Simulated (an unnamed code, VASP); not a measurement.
# BeH2O2 in VASP and in the unnamed code

Contents of POSCAR:

```
BeH2O2
1.0
    4.5259000000      0.0000000000      0.0000000000
    0.0000000000      4.6314000000      0.0000000000
    0.0000000000      0.0000000000      7.0193000000
Be H O
4 8 8
Direct
    0.0427943412      0.6921049743      0.6261501088
    0.4572056588      0.3078950257      0.1261501088
    0.5427943412      0.8078950257      0.3738498912
    0.9572056588      0.1921049743      0.8738498912
    0.2756777679      0.0896122839      0.5794194786
    0.2243222321      0.9103877161      0.0794194786
    0.7756777679      0.4103877161      0.4205805214
    0.7243222321      0.5896122839      0.9205805214
    0.3536103534      0.4100441248      0.7848927947
    0.1463896466      0.5899558752      0.2848927947
    0.8536103534      0.0899558752      0.2151072053
    0.6463896466      0.9100441248      0.7151072053
    0.1712551657      0.1143027483      0.0568879477
    0.3287448343      0.8856972517      0.5568879477
    0.6712551657      0.3856972517      0.9431120523
    0.8287448343      0.6143027483      0.4431120523
    0.1562945621      0.3934404748      0.7253640975
    0.3437054379      0.6065595252      0.2253640975
    0.6562945621      0.1065595252      0.2746359025
    0.8437054379      0.8934404748      0.7746359025
```

The input INCAR.step1:

```
SYSTEM = BeH2O2
PREC = Accurate ; ENCUT = 520
ISMEAR = -1 ; SIGMA = 0.02
LREAL = Auto ; LASPH = .TRUE.
NELM = 100 ; NBANDS = 48
GGA = PE ; ALGO = Normal
EDIFF = 1E-4 ; LWAVE = .TRUE.
LCHARG = .FALSE.
```

INCAR.step2

```
SYSTEM = BeH2O2
PREC = Accurate ; ENCUT = 520
EDIFF = 1E-8 ; ISMEAR = -1
SIGMA = 0.02 ; LREAL = Auto
LASPH = .TRUE. ; NELM = 100
ALGO = Normal ; ISIF = 2
LWAVE = .FALSE. ; LCHARG = .FALSE.
METAGGA = R2SCAN ; LMIXTAU = .TRUE.
LEFG = .TRUE. ; NBANDS = 48
ISTART = 1
```

The input KPOINTS:

```
Automatic mesh
0
G
  5 5 4
  0 0 0
```

Input for the unnamed code:

```yaml
crystal:
  lattice:
    - [4.5259, 0.0, 0.0]
    - [0.0, 4.6314, 0.0]
    - [0.0, 0.0, 7.0193]
  atoms:
    - { symbol: Be, position: [0.0427943412, 0.6921049743, 0.6261501088] }
    - { symbol: Be, position: [0.4572056588, 0.3078950257, 0.1261501088] }
    - { symbol: Be, position: [0.5427943412, 0.8078950257, 0.3738498912] }
    - { symbol: Be, position: [0.9572056588, 0.1921049743, 0.8738498912] }
    - { symbol: H, position: [0.2756777679, 0.0896122839, 0.5794194786] }
    - { symbol: H, position: [0.2243222321, 0.9103877161, 0.0794194786] }
    - { symbol: H, position: [0.7756777679, 0.4103877161, 0.4205805214] }
    - { symbol: H, position: [0.7243222321, 0.5896122839, 0.9205805214] }
    - { symbol: H, position: [0.3536103534, 0.4100441248, 0.7848927947] }
    - { symbol: H, position: [0.1463896466, 0.5899558752, 0.2848927947] }
    - { symbol: H, position: [0.8536103534, 0.0899558752, 0.2151072053] }
    - { symbol: H, position: [0.6463896466, 0.9100441248, 0.7151072053] }
    - { symbol: O, position: [0.1712551657, 0.1143027483, 0.0568879477] }
    - { symbol: O, position: [0.3287448343, 0.8856972517, 0.5568879477] }
    - { symbol: O, position: [0.6712551657, 0.3856972517, 0.9431120523] }
    - { symbol: O, position: [0.8287448343, 0.6143027483, 0.4431120523] }
    - { symbol: O, position: [0.1562945621, 0.3934404748, 0.7253640975] }
    - { symbol: O, position: [0.3437054379, 0.6065595252, 0.2253640975] }
    - { symbol: O, position: [0.6562945621, 0.1065595252, 0.2746359025] }
    - { symbol: O, position: [0.8437054379, 0.8934404748, 0.7746359025] }
kpoints:
  mp_grid: { grid: [5, 5, 4] }
scf:
  occupations: { method: fermi_dirac, width: 0.02 }
hamiltonian:
  xc: r2scan
  pseudopotentials: { kind: paw }
output:
  forces: true
  stress: true
  populations: true
  efg:
    quadrupole_moments_barn: { Be: 0.05288, H: 0.00285783, O: -0.02558 }
    contact_densities: true
```

Alike in both runs: task electric field gradients; functional r2SCAN; k mesh 5 × 5 × 4; occupations fermi-dirac, width 0.02 eV; no spin polarisation.

|  | VASP | unnamed code |
| --- | --- | --- |
| version | VASP 6.6.1 | unnamed code |
| potentials or method | VASP PAW PBE potentials, release 64 (Be, H, O) | plane-wave PAW, scalar-relativistic |
| plane-wave cutoff (eV) | 520 | 500 |
| valence electrons in the cell | 64 | 64 |

The unnamed code gave:

```
gap on the k mesh at the Fermi level (eV)                      : 6.26
pressure (GPa)                                                 : -3.1
largest component of the traceless stress (GPa)                : 0.74
rms of the force components (eV/Å)                             : 0.205
Vzz of the field gradient on the site that differs most (V/Å²) : 103.7
```

Question: Which values does VASP return?

Answer: gap on the k mesh at the Fermi level (eV): 6.24; pressure (GPa): -2.8; largest component of the traceless stress (GPa): 0.59; rms of the force components (eV/Å): 0.146; Vzz of the field gradient on the site that differs most (V/Å²): 101.2.

Atom by atom the forces differ by 0.062 eV/Å (rms over components). The functional is the same, so the differences come from potentials, cutoffs and numerics.

Caveats: the PAW data sets were made with another functional, which shifts forces and pressure a little (VASP); an odd mesh through Γ misses points on the zone boundary, where band edges often lie. r2SCAN opens gaps a little over a GGA but as a rule still falls short of measured ones.

How long it took:

|  | VASP | unnamed code |
| --- | --- | --- |
| wall time | not given | 64 s |
| run on | 1 core | 1 thread |
| processor | Intel Xeon Platinum 8375C (Ice Lake) | Arm Neoverse V1 |
| launch command | `mpirun -np 1 vasp_std > vasp.out` | `dft run input.yaml --threads 1 --pin off --max-ram 2560MiB --backend cpu --events-out ev --progress --plain --runs-dir out` |

Each run was timed once on a shared host, so it is rough. A time includes anything else that the run computed. The unnamed code was a development build.
